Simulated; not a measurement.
## Sc: energy less free atoms and pressure against volume scale

Periodic Kohn-Sham DFT of a crystal at fixed atoms, scaled to volume_scale times the given cell; pressure positive in compression, energy less spherical unpolarised free atoms, largest_vzz the field gradient of largest size among the nuclei. The results are calculated, by an electronic-structure code.

The cell before it is scaled or strained (space group Im-3m, No. 229):
```
CELL_PARAMETERS angstrom
-1.83870 1.83870 1.83870
1.83870 -1.83870 1.83870
1.83870 1.83870 -1.83870
ATOMIC_POSITIONS crystal
Sc 0.00000 0.00000 0.00000
```

Settings of every row: method all-electron LAPW; functional PBE; relativity scalar; k mesh 13x13x13; filling fermi-dirac; smearing width 0.05 eV; basis error target 1 meV/atom; nucleus gaussian.

Atom start moment: 0 on all atoms.

Limits: the cell comes from a prototype or a list of computed structures and needn't be the stable phase.

```csv
row,volume scale,V (Å³/atom),energy less free atoms (eV/atom),pressure (GPa)
1,0.96,23.871,-4.4588,2.33
2,0.98,24.368,?,?
3,1,24.866,-4.4658,-0.001
4,1.02,25.363,-4.4642,-1.022
5,1.04,25.86,-4.4596,-1.957
```

Question: what energy less free atoms and pressure should row 2 give?

Worked fit of energy less free atoms. Take u = (V_r/V)^(2/3) − 1 with V_r = 25.114 Å³ an atom, which is twice the finite (Eulerian) strain; such expansions in the strain, on which the Birch-Murnaghan equation of state is built, carry the rest volume and the bulk modulus. The shown rows have u = 0.03442, 0.00664, -0.00656, -0.01933. Least squares give energy less free atoms = −4.46539 − 0.1229 × u + 9.136 × u² eV/atom; a straight line predicts inner rows, each left out in turn, worse (root mean square 0.004 against 1.5e-05 eV/atom). All shown rows lie on it to the printed digit. Its lowest point lies at u = 0.0067, or V = 24.86 Å³ an atom, and the curvature there gives the bulk modulus at fixed shape and fractions, B = (4/9)(1 + u)² E″(u)/V = 53 GPa. The withheld row has u = 0.02031, so the fit gives −4.46539 − 0.1229 × (0.02031) + 9.136 × (0.02031)² = -4.4641 eV/atom.

The calculation gave -4.4641 eV/atom. The fit meets it to the printed digit.

Worked fit of pressure. Take u = (V_r/V)^(2/3) − 1 with V_r = 25.114 Å³ an atom, which is twice the finite (Eulerian) strain; such expansions in the strain, on which the Birch-Murnaghan equation of state is built, carry the rest volume and the bulk modulus. The shown rows have u = 0.03442, 0.00664, -0.00656, -0.01933. Least squares give pressure = −0.5216 + 77.346 × u + 159.78 × u² GPa; a straight line predicts inner rows, each left out in turn, worse (root mean square 0.071 against 0.00017 GPa). All shown rows lie on it to the printed digit. The pressure vanishes at u = 0.0067, or V = 24.87 Å³ an atom, and there the bulk modulus at fixed shape and fractions is B = −V dP/dV = (2/3)(1 + u) dP/du = 53.3 GPa. The withheld row has u = 0.02031, so the fit gives −0.5216 + 77.346 × (0.02031) + 159.78 × (0.02031)² = 1.115 GPa.

The calculation gave 1.114 GPa. The fit lies 0.001 GPa (0.023 % of the column's range) above it, one unit of the last digit.

Cost: 5 timed runs behind this took 3.2 to 4.4 s of wall time each (median 3.3 s), on one thread (processor not recorded). Launch command: `dft run input.yaml --threads 1 --pin off --max-ram 2048MiB --backend cpu --events-out ev --progress --plain --runs-dir out`. The program was a development build.
